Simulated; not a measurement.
Level of theory: DFT PBE, scalar-relativistic, plane waves, PAW. All cells share a 420 eV cutoff and Γ-centred k meshes spaced about 0.3 Å⁻¹ or finer (0.25 for metals, 2π included). No spin polarisation.

Temperature and zero-point effects are left out.

Compare these two cells of Ba2Nb2SiN2, each relaxed at this level.

A.

```cif
data_structure
_symmetry_space_group_name_H-M 'C2/m'
_symmetry_Int_Tables_number 12
_cell_length_a 7.5709
_cell_length_b 7.0395
_cell_length_c 6.0906
_cell_angle_alpha 90.000
_cell_angle_beta 91.556
_cell_angle_gamma 90.000
_cell_volume 324.48
loop_
_atom_site_label
_atom_site_type_symbol
_atom_site_symmetry_multiplicity
_atom_site_Wyckoff_symbol
_atom_site_fract_x
_atom_site_fract_y
_atom_site_fract_z
_atom_site_occupancy
Ba1 Ba 2 b 0.50000 0.00000 0.00000 1
Ba2 Ba 2 a 0.00000 0.00000 0.00000 1
Nb1 Nb 4 f 0.25000 0.25000 0.50000 1
Si1 Si 2 d 0.50000 0.00000 0.50000 1
N1 N 4 i 0.74915 0.00000 0.66806 1
```

B.

```cif
data_structure
_symmetry_space_group_name_H-M 'P4mm'
_symmetry_Int_Tables_number 99
_cell_length_a 5.0566
_cell_length_b 5.0566
_cell_length_c 6.5980
_cell_angle_alpha 90.000
_cell_angle_beta 90.000
_cell_angle_gamma 90.000
_cell_volume 168.71
loop_
_atom_site_label
_atom_site_type_symbol
_atom_site_symmetry_multiplicity
_atom_site_Wyckoff_symbol
_atom_site_fract_x
_atom_site_fract_y
_atom_site_fract_z
_atom_site_occupancy
Ba1 Ba 1 b 0.50000 0.50000 0.36773 1
Ba2 Ba 1 a 0.00000 0.00000 0.41682 1
Nb1 Nb 2 c 0.00000 0.50000 0.96643 1
Si1 Si 1 b 0.50000 0.50000 0.85514 1
N1 N 2 c 0.00000 0.50000 0.24041 1
```

Question: Which form is favoured at zero pressure, and by what margin per atom?

Answer: B is lower, by 0.34 eV/atom. A has space group C2/m (No. 12), 23.2 Å³/atom and no gap on its mesh; B has space group P4mm (No. 99), 24.1 Å³/atom and no gap. Counting Ba, Nb or Si atoms around N (for each partner element, those within 1.25 times its shortest distance or 1.15 times the sum of covalent radii, where it is the nearest in units of that sum or under 1.3; a plus sign parts groups by distance over the sum of covalent radii), A has N 4+1 and B has N 1+4. The lower one is the more open, so pressure narrows the difference. In A, Ba on its first site is surrounded by 2 N at 2.80 Å, 2 Si at 3.05 Å, 2 Ba at 3.52 Å, 2 Ba at 3.79 Å and 8 Nb at 3.95–4.03 Å; Nb is surrounded by 2 N at 2.04 Å, 2 Si at 2.58 Å, 2 Nb at 3.52 Å, 2 Nb at 3.79 Å and 8 Ba at 3.95–4.03 Å; around Si lie 2 N at 2.12 Å, 4 Nb at 2.58 Å and 2 Ba at 3.05 Å; N has 2 Nb at 2.04 Å, 1 Si at 2.12 Å and 2 Ba at 2.74–2.80 Å; 1 more site not described. In B, around Ba on its first site lie 4 N at 2.66 Å, 2 Si at 3.22–3.38 Å, 4 Ba at 3.59 Å and 4 Nb at 3.66 Å; Nb is surrounded by 1 N at 1.81 Å, 2 Si at 2.63 Å, 4 Nb at 3.58 Å, 2 Ba at 3.66 Å and 2 Ba at 3.90 Å; Si has 4 Nb at 2.63 Å and 2 Ba at 3.22–3.38 Å; around N lie 1 Nb at 1.81 Å and 4 Ba at 2.66–2.78 Å; 1 more site not described. Both come from trial cells of a structure search, whose lowest cell (P-3m1, 29.3 Å³/atom) lies 176 meV/atom below the lower of the two.

Cells relaxed within their symmetry can be saddle points. Some structure types and database cells were kept out of the candidates from the start, so a known form may be missing.

Time and hardware: 3 of the runs behind this (PBE cell relaxation; inputs of 7 atoms) took 2.6 to 4.9 min of wall time each, on one thread of Arm Neoverse V1. Launch command: `dft run input.yaml --threads 1 --pin off --max-ram 2560MiB --backend cpu --events-out ev --progress --plain --runs-dir out`. The hosts were shared, and the program was a development build.
